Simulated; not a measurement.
**Rh in Cu(111), 2x2: scattering by a point defect**

How strong a scatterer is Rh in Cu(111), 2x2, and does relaxation matter?

Program: an electronic-structure code. Level of theory: plane-wave DFT, PBE, PAW files; ballistic transport by layer matching (Landauer), zero bias; PAW set soft_1, in the first sound run; inputs show where later runs differ. Results are calculated unless marked as measured.

**1. The starting structure**

The cell holds 44 atoms: 43 Cu and 1 Rh. Cell: a = 5.112 Å, b = 5.112 Å, c = 23.005 Å, α = 86.8°, β = 93.2°, γ = 120.0°. It derives from Cu. Regions: lead, 24 atoms (24 Cu); scattering region, 20 atoms (19 Cu and 1 Rh). The structure is stacked along c, and the current runs across the ab planes.

**2. Transmission at ideal sites**

The defect sits in one plane of the supercell, all atoms on ideal sites; the layers about the cell's end are the lead. The mesh across the current, 12×12, is finer than the density's, because channels open and close sharply across the zone. Energies from -0.1 to 0.1 eV in steps of 0.05 eV are too few for the program's thermal sum, so it prints no conductance; for a metal the transmission near the Fermi level serves, at a fraction of the cost.

input.yaml reads:

```yaml
crystal:
  lattice:
    - [5.1123254594, 0.0, 0.0]
    - [-2.5561627297, 4.4274037203, 0.0]
    - [-1.2780813649, 0.73790062, 22.9580794202]
  atoms:
    - { symbol: Cu, position: [0.0075757576, 0.9924242424, 0.0454545455] }
    - { symbol: Cu, position: [0.0075757576, 0.4924242424, 0.0454545455] }
    - { symbol: Cu, position: [0.5075757576, 0.9924242424, 0.0454545455] }
    - { symbol: Cu, position: [0.5075757576, 0.4924242424, 0.0454545455] }
    - { symbol: Cu, position: [0.1893939394, 0.3106060606, 0.1363636364] }
    - { symbol: Cu, position: [0.1893939394, 0.8106060606, 0.1363636364] }
    - { symbol: Cu, position: [0.6893939394, 0.3106060606, 0.1363636364] }
    - { symbol: Cu, position: [0.6893939394, 0.8106060606, 0.1363636364] }
    - { symbol: Cu, position: [0.3712121212, 0.1287878788, 0.2272727273] }
    - { symbol: Cu, position: [0.3712121212, 0.6287878788, 0.2272727273] }
    - { symbol: Cu, position: [0.8712121212, 0.1287878788, 0.2272727273] }
    - { symbol: Cu, position: [0.8712121212, 0.6287878788, 0.2272727273] }
    - { symbol: Cu, position: [0.053030303, 0.946969697, 0.3181818182] }
    - { symbol: Cu, position: [0.053030303, 0.446969697, 0.3181818182] }
    - { symbol: Cu, position: [0.553030303, 0.946969697, 0.3181818182] }
    - { symbol: Cu, position: [0.553030303, 0.446969697, 0.3181818182] }
    - { symbol: Cu, position: [0.2348484848, 0.2651515152, 0.4090909091] }
    - { symbol: Cu, position: [0.2348484848, 0.7651515152, 0.4090909091] }
    - { symbol: Cu, position: [0.7348484848, 0.2651515152, 0.4090909091] }
    - { symbol: Cu, position: [0.7348484848, 0.7651515152, 0.4090909091] }
    - { symbol: Rh, position: [0.4166666667, 0.0833333333, 0.5] }
    - { symbol: Cu, position: [0.4166666667, 0.5833333333, 0.5] }
    - { symbol: Cu, position: [0.9166666667, 0.0833333333, 0.5] }
    - { symbol: Cu, position: [0.9166666667, 0.5833333333, 0.5] }
    - { symbol: Cu, position: [0.0984848485, 0.9015151515, 0.5909090909] }
    - { symbol: Cu, position: [0.0984848485, 0.4015151515, 0.5909090909] }
    - { symbol: Cu, position: [0.5984848485, 0.9015151515, 0.5909090909] }
    - { symbol: Cu, position: [0.5984848485, 0.4015151515, 0.5909090909] }
    - { symbol: Cu, position: [0.2803030303, 0.2196969697, 0.6818181818] }
    - { symbol: Cu, position: [0.2803030303, 0.7196969697, 0.6818181818] }
    - { symbol: Cu, position: [0.7803030303, 0.2196969697, 0.6818181818] }
    - { symbol: Cu, position: [0.7803030303, 0.7196969697, 0.6818181818] }
    - { symbol: Cu, position: [0.4621212121, 0.0378787879, 0.7727272727] }
    - { symbol: Cu, position: [0.4621212121, 0.5378787879, 0.7727272727] }
    - { symbol: Cu, position: [0.9621212121, 0.0378787879, 0.7727272727] }
    - { symbol: Cu, position: [0.9621212121, 0.5378787879, 0.7727272727] }
    - { symbol: Cu, position: [0.1439393939, 0.8560606061, 0.8636363636] }
    - { symbol: Cu, position: [0.1439393939, 0.3560606061, 0.8636363636] }
    - { symbol: Cu, position: [0.6439393939, 0.8560606061, 0.8636363636] }
    - { symbol: Cu, position: [0.6439393939, 0.3560606061, 0.8636363636] }
    - { symbol: Cu, position: [0.3257575758, 0.1742424242, 0.9545454545] }
    - { symbol: Cu, position: [0.3257575758, 0.6742424242, 0.9545454545] }
    - { symbol: Cu, position: [0.8257575758, 0.1742424242, 0.9545454545] }
    - { symbol: Cu, position: [0.8257575758, 0.6742424242, 0.9545454545] }
kpoints:
  mp_grid: { grid: [5, 5, 1] }
hamiltonian:
  xc: pbe
  pseudopotentials: { kind: paw, paw: { folder: soft_1 } }
scf:
  occupations: { method: fermi_dirac, width: 0.1 }
output:
  transmission: { leads: [[0, 4]], kmesh: [12, 12], e_range: [-0.1, 0.1], de: 0.05 }
  write_potential: true
  write_density: true
  volumetric_format: npy
  elf: true
```

Command:

```console
dft run input.yaml --threads 4 --pin off --max-ram 15360MiB --backend cpu --events-out ev --progress --plain --runs-dir out
```

Numbers of over 12 decimals in the logs are rounded to 6 here.

The program printed:

```text
Engine: dft, aarch64-unknown-linux-gnu
Pseudopotentials: kind: paw
Pseudopotential: Cu, paw, valence charge 19, recommended cutoff 420 eV (normal), soft_1/Cu.paw
Pseudopotential: Rh, paw, valence charge 17, recommended cutoff 420 eV (normal), soft_1/Rh.paw
Functional definition: PBE
  parameter kappa = 0.804
  parameter beta = 0.066725
  exchange = pbe_x(kappa = kappa, mu = beta*pi^2/3)
  correlation = pbe_c(beta = beta)
Crystal: 44 atoms, lattice volume = 519.641 Å³
Basis set: ecut = 420 eV, 10219 PW (Γ)
Bands: 501, of which v1, the nominal top of the filled ones, is band 417 counted from 1 (416 counted from 0)
Symmetry: 4 space group operations
Space group: C2/m (ITA 12), of the structure as read, at distance tolerance 8.0e-5 Å
k-points: 9 of 25
Non-local potential: Cu, projectors of the file, l = 0: 3, l = 1: 2, l = 2: 3, l = 3: 1
Non-local potential: Rh, projectors of the file, l = 0: 3, l = 1: 2, l = 2: 2, l = 3: 1
PAW form: soft (Blöchl's): semilocal exchange-correlation on the pseudo side does not see the compensation charge
PAW one-centre angular grid: Cu, 590 points (default); XC on 64 Gauss nodes
PAW one-centre angular grid: Rh, 590 points (default); XC on 64 Gauss nodes
Initial density: superposition of atomic densities (chi_scale 0.1, normalization cell, long waves 85 % of neutral atoms (reshape's long-wave potential 1.85 eV rms, cloud 2.74 Å wide))
Initial wavefunctions: pseudopotential atomic-orbital guess
Functional: x = pbe(κ = 0.804, μ = 0.219515), c = pbe(β = 0.066725)
SCF iter   1: F=—  HF=-291326.555241 eV  |F-HF|=—  |Δ(HF+E_count)|=         —  Δρ=2.66e-1  dr2=4.82e2  ethr=3.10e-3  ⟨swp⟩=4.9  Hψ=13667  notcnv=0  defer=11
preconditioner: auto → Kerker (q_TF=auto, 2.952 Å⁻¹)  [metal: Δε(μ)=0.013 eV  Ē_g=9.187 eV  σ=0.100 eV  W_gap=0.03  n_scr=240 (ndim 8)  ℏωp=35.8 eV  f_vac=0.000  D(μ)=25.57/eV (n_scr^D=250)]
SCF iter   2: F=—  HF=-291293.448803 eV  |F-HF|=—  |Δ(HF+E_count)|=    3.31e1  Δρ=8.26e-2  dr2=1.31e2  ethr=3.10e-3  ⟨swp⟩=2.0  Hψ=8568  notcnv=0  defer=525
SCF iter   3: F=—  HF=-291287.226759 eV  |F-HF|=—  |Δ(HF+E_count)|=    6.22e0  Δρ=4.88e-2  dr2=2.31e1  ethr=3.10e-3  ⟨swp⟩=2.0  Hψ=5336  notcnv=0  defer=544
SCF iter   4: F=—  HF=-291285.447131 eV  |F-HF|=—  |Δ(HF+E_count)|=    1.78e0  Δρ=1.32e-2  dr2=1.02e1  ethr=2.77e-3  ⟨swp⟩=2.0  Hψ=6148  notcnv=0  defer=544
SCF iter   5: F=—  HF=-291285.772974 eV  |F-HF|=—  |Δ(HF+E_count)|=   3.26e-1  Δρ=1.03e-2  dr2=7.85e0  ethr=1.23e-3  ⟨swp⟩=1.9  Hψ=5266  notcnv=0  defer=544
SCF iter   6: F=—  HF=-291285.817734 eV  |F-HF|=—  |Δ(HF+E_count)|=   4.48e-2  Δρ=1.41e-2  dr2=4.99e0  ethr=9.41e-4  ⟨swp⟩=1.3  Hψ=3970  notcnv=0  defer=544
SCF iter   7: F=—  HF=-291285.738718 eV  |F-HF|=—  |Δ(HF+E_count)|=   7.90e-2  Δρ=6.24e-3  dr2=1.84e0  ethr=5.98e-4  ⟨swp⟩=1.0  Hψ=3961  notcnv=0  defer=544
SCF iter   8: F=—  HF=-291285.726046 eV  |F-HF|=—  |Δ(HF+E_count)|=   1.27e-2  Δρ=4.16e-3  dr2=8.47e-1  ethr=2.20e-4  ⟨swp⟩=1.2  Hψ=4650  notcnv=0  defer=540
SCF iter   9: F=—  HF=-291285.712653 eV  |F-HF|=—  |Δ(HF+E_count)|=   1.34e-2  Δρ=1.15e-3  dr2=2.31e-2  ethr=1.02e-4  ⟨swp⟩=1.0  Hψ=4103  notcnv=0  defer=543
SCF iter  10: F=—  HF=-291285.712435 eV  |F-HF|=—  |Δ(HF+E_count)|=   2.19e-4  Δρ=5.02e-4  dr2=1.63e-3  ethr=2.77e-6  ⟨swp⟩=1.7  Hψ=4996  notcnv=0  defer=544
SCF iter  11: F=—  HF=-291285.712656 eV  |F-HF|=—  |Δ(HF+E_count)|=   2.22e-4  Δρ=1.75e-4  dr2=5.86e-4  ethr=1.95e-7  ⟨swp⟩=2.1  Hψ=7559  notcnv=0  defer=544
SCF iter  12: F=—  HF=-291285.712608 eV  |F-HF|=—  |Δ(HF+E_count)|=   4.88e-5  Δρ=5.63e-5  dr2=8.26e-5  ethr=7.02e-8  ⟨swp⟩=2.0  Hψ=4108  notcnv=0  defer=544
SCF iter  13: F=—  HF=-291285.712485 eV  |F-HF|=—  |Δ(HF+E_count)|=   1.23e-4  Δρ=4.48e-5  dr2=2.47e-5  ethr=9.90e-9  ⟨swp⟩=2.0  Hψ=5669  notcnv=0  defer=544
SCF iter  14: F=—  HF=-291285.712483 eV  |F-HF|=—  |Δ(HF+E_count)|=   1.50e-6  Δρ=3.64e-5  dr2=1.90e-5  ethr=2.96e-9  ⟨swp⟩=2.1  Hψ=6210  notcnv=0  defer=544
SCF iter  15: F=—  HF=-291285.712483 eV  |F-HF|=—  |Δ(HF+E_count)|=   7.97e-7  Δρ=7.08e-6  dr2=1.27e-6  ethr=2.28e-9  ⟨swp⟩=1.4  Hψ=4093  notcnv=0  defer=544
SCF iter  16: F=—  HF=-291285.712483 eV  |F-HF|=—  |Δ(HF+E_count)|=   5.18e-9  Δρ=4.67e-6  dr2=5.69e-7  ethr=1.52e-10  ⟨swp⟩=1.1  Hψ=3960  notcnv=0  defer=544
SCF iter  17: F=-291285.712483 eV  HF=-291285.712483 eV  |F-HF|=7.75e-8  |Δ(HF+E_count)|=   1.37e-8  Δρ=2.28e-6  dr2=7.87e-8  ethr=1.20e-11  ⟨swp⟩=6.6  Hψ=16219  notcnv=0
SCF 1 converged in 17 iterations: F = -291285.712483 eV  dr2 = 7.87e-8
  greatest PAW one-centre occupation: 1.000 electrons in one spin orbital (limit 2), on the Rh atom at site 20 (counted from 0), in its partial waves of l = 0
transmission: 151 of 1505 steps passed
transmission: 303 of 1505 steps passed
[...]
transmission: 1505 of 1505 steps passed
SCF converged after 17 iterations
Free energy (F): -291285.712483 eV
Harris-Foulkes:  -291285.712483 eV  (|F-HF|=7.75e-8)
Internal energy: -291285.122686 eV  (E = F + TS)
E sigma→0 (E₀):  -291285.417584 eV
Entropy (-TS):   -0.589796 eV (-13.404 meV/atom)
Fermi energy:    16.524713 eV
--- Per-component energies (eV) ---
  E_band       = -15790.950792
  E_kinetic    = 11797.118520
  E_local      = -195058.121206  (includes V_loc(G=0)·N_el)
  E_nonlocal   = 38552.434604
  E_hartree    = 82576.745131
  E_xc         = -3171.772621
  E_vxc        = -4088.454646  (∫ρ·V_xc dr)
  E_paw        = -81636.856190  (= ΣΔE_a)
  E_vpaw       = -32147.416351  (= ΣTr[D̂ρ^β])
  E_aug_tail   = 0.044294  (compensation charges beyond the density's cutoff)
  E_ewald      = -144344.715219
  E_smearing   = -0.589796  (= −TS)
  E_closure    = -0.000000  (closes the sum)
  Σ components = -291285.712483   (vs F -291285.712483, Δ=0.00e0)
--- Band table (eV; the first three rows and the last of 9) ---
  k-point 0: bands = [... 413 lower, 16.4612, 16.4612, 16.8333, 16.9018, 17.1563, 17.2005, 17.2459, 17.2634, ... 80 higher]
  k-point 1: bands = [... 413 lower, 16.3243, 16.3484, 16.3802, 16.4748, 16.5308, 16.6344, 16.6747, 16.7348, ... 80 higher]
  k-point 2: bands = [... 413 lower, 16.3233, 16.3322, 16.3456, 16.4442, 16.5250, 16.6265, 16.8644, 16.9691, ... 80 higher]
  k-point 8: bands = [... 413 lower, 16.3110, 16.3486, 16.4446, 16.4596, 16.5847, 16.6112, 16.7280, 16.7343, ... 80 higher]
--- Transmission ---
  basis      : 199 plane waves across, 35 finite elements along
  points     : 43, standing for a mesh of 12 x 12
  energies   : 5 from -0.100000 to 0.100000 eV about the Fermi level, 0.050000 eV apart; the leads are filled to 0.000000 eV, and channels, transmission and decay are at 0.000000 eV
  crystal 0  : Cu4, at the sites [0, 4], period 2.0871 Å, over 20.87 Å; its Hamiltonian steps by up to 4.2 meV
    offset         : up to 0.0000 Å between an atom of the period and one for which it stands
    channels       : 3.145833e0 a spin
    conductance    : none, the energies end too early or step too widely for 300 K: set another output.transmission.e_range or a lower de, or, where they end at an eighth of basis.ecutwfc, a higher one
  junction   : crystal 0 to crystal 0, 0.70 to 21.57 Å
    transmission   : 2.597688e0 a spin
    conductance    : none, the energies end too early or step too widely for 300 K: set another output.transmission.e_range or a lower de, or, where they end at an eighth of basis.ecutwfc, a higher one
```

The job ended after 5.9 min (4 threads of Arm Neoverse V1, shared host; peak memory 5.1 GiB).

Numbers from this step:

| Quantity | Value |
| --- | --- |
| free energy | -291285.7125 eV |
| energy at zero smearing | -291285.4176 eV |
| Fermi energy | 16.52 eV |
| cell area | 22.63 Å² |
| transmission per spin nearest the Fermi level | 2.598 |
| open channels per spin nearest the Fermi level | 3.146 |
| step of the lead's potential | 4.2 meV |

Per spin. Transmission, zone mean against energy, zero at the Fermi level:

| energy (eV) | transmission, zone mean |
| --- | --- |
| -0.1000 | 2.49 |
| -0.0500 | 2.55 |
| 0.0000 | 2.60 |
| 0.0500 | 2.65 |
| 0.1000 | 2.66 |

Per spin. The open channels, zone mean, lead by energy, zero at the Fermi level:

| energy (eV) | open channels, zone mean, lead |
| --- | --- |
| -0.1000 | 3.15 |
| -0.0500 | 3.15 |
| 0.0000 | 3.15 |
| 0.0500 | 3.15 |
| 0.1000 | 3.12 |

Transmission over k1 and k2. At 0.0000 eV from the Fermi level.

Ten even steps from '_' (2.31) to '@' (3.33):
```
__##__--::__##__::....::
::__%%..--..%%__::____..
..--..@@____@@..::..__..
::::--____==____--::::::
____..__==****==__..____
####%%@@__**++**__@@%%##
______..__==****==__..__
::::::::--____==____--::
....__..::..@@____@@..--
::..____::__%%..--..%%__
__::....::__##__::--__##
##__::..::__##__::..::__
```
Columns: k1 (b1) from -0.5 to 0.417; rows upwards: k2 (b2) from -0.5 to 0.417.

Open channels over k1 and k2. At 0.0000 eV from the Fermi level.

Ten even steps from '_' (3.00) to '@' (4.00):
```
__@@________@@__________
____@@______@@__________
______@@____@@__________
________________________
________________________
@@@@@@@@__________@@@@@@
________________________
________________________
____________@@____@@____
____________@@______@@__
____________@@________@@
@@__________@@__________
```
Columns: k1 (b1) from -0.5 to 0.417; rows upwards: k2 (b2) from -0.5 to 0.417.

ELF in the ca plane at fractional y = 0.083, with atoms of Rh and Cu within 0.2 Å of it. It is the smooth field of the valence electrons, not physical close to the nuclei.

Ten even steps from '0' (0.15) to '9' (0.74), each cell a mean:
```
11111000000110011111110048101221111111200151
11111004400121111111210036001111111000100000
11111002300110001110110000001000010000010000
11111000000000001100001000011000010000001101
10001100001000000000001111111000010000011000
10000111111000000000001133211000010000010000
10001100001000001100011478621110111001100151
11111000000110001111212699841221111111200151
11111004400121111111212699831211111000110000
11111002300110001100111467521100010000010000
11111000000100001000001123211000010000001101
10001100001000000000001111110000010000011000
10000111111000000000001000001000010000010000
10001100001000001100010000001111111001100151
```
Columns run along c (16.0 Å, from fractional 0.11 to 0.80 of the cell), rows up along a (5.1 Å). Atoms in or near the plane, at fractional coordinates: Rh at (0.50, 0.42), Cu at (0.50, 0.92), Cu at (0.77, 0.46), Cu at (0.77, 0.96).

Electrostatic potential energy in the ca plane at fractional y = 0.083, with atoms of Rh and Cu within 0.2 Å of it. With pseudopotentials it is smooth inside the atoms' cores, unlike the true potential.

Ten even steps from '0' (-48 eV) to '9' (19 eV), each cell a mean:
```
99999963258999999999998400169999999999995101
99999830027999999999998400279999999989997435
99999840038999999999999743689988999766899889
99999974479987799988899988999877898634799999
99999998899964579987799999999877899645899878
99999999999963479987899876799988999878998434
99999998789986799999999510279999999999995101
99999963258999999999998200059999999999995101
99999830027999999999998300159999999989997435
99999840038999999999998521489988999766899889
99999974479987799988899877899877898634799999
99999998899964579987799999999877899645899878
99999999999963479987899987899988999878998434
99999998789986799999999732489999999999995101
```
Columns run along c (16.0 Å, from fractional 0.11 to 0.80 of the cell; values clipped at the 3rd and 97th percentile), rows up along a (5.1 Å). Atoms in or near the plane, at fractional coordinates: Rh at (0.50, 0.42), Cu at (0.50, 0.92), Cu at (0.77, 0.46), Cu at (0.77, 0.96).

Valence density in the ca plane at fractional y = 0.083, with atoms of Rh and Cu within 0.2 Å of it. It is the smooth field of the valence electrons, not physical close to the nuclei.

Ten steps, logarithmic in the rise over the least value, from '0' (0 e/Å³) to '9' (49 e/Å³), each cell a mean:
```
00000025531000000000000489620000000000003786
00000148851000000000000489620000000000001453
00000047841000000000000245300000000122100110
00000024420011100001100011000011000243100000
00000001100023310012100000000111000233100111
00000000000024310011100122210011000011001353
00000001100012100000001355420000000000003796
00000025531000000000001467530000000000003786
00000148851000000000001466530000000000001453
00000047841000000000001345310000000122100110
00000024420011100001100122100011000243100000
00000001100023310012100000000011000233100111
00000000000024310011100011100011000011001353
00000001100012100000000246310000000000003796
```
Columns run along c (16.0 Å, from fractional 0.11 to 0.80 of the cell), rows up along a (5.1 Å). Atoms in or near the plane, at fractional coordinates: Rh at (0.50, 0.42), Cu at (0.50, 0.92), Cu at (0.77, 0.46), Cu at (0.77, 0.96).

Over the solved energies the transmission per spin lies between 2.49 and 2.66, out of 3.14 channels of the lead on average (up to 3.15).

**3. Resistance at ideal sites**

This step: plane-wave DFT, PBE, PAW files; ballistic transport by layer matching (Landauer), zero bias; area resistance of the defect plane and resistivity an atomic per cent; PAW set soft_1.

This step gave:

| Property | Result |
| --- | --- |
| area resistance | 0.1953 fΩ m² |
| T over the leads' mean channel count | 0.8262 |
| resistivity per at.% scaled from this dense plane, with the factor 3/4 for isotropic scattering | 2.808 µΩ cm |

Averaged over the energies near the Fermi level, 82.6 % of the channels pass, which makes 0.195 fΩ m².

By hand, with T and the leads' channels N averaged over the energies near the Fermi level: RA = A (h/2e²)(1/T − 1/N) = 22.63×10⁻²⁰ m² × 12 906 Ω × (1/2.599 − 1/3.146) = 0.195 fΩ m². Per atomic per cent: RA × A / V_atom × 0.01 × 3/4 = 2.81 µΩ cm, with the host's V_atom = 11.81 Å³.

(Continued in part 2 of 3.)

[Logs are printed without paths, hosts, clocks, repeated set-up lines and the standing remarks that a program may print on its own settings, such as how far it seeks lower states.]

[Hosts, paths, dates, database ids (printed as entryN), source tags and the programs' standing remarks are cut or masked in the printed files.]
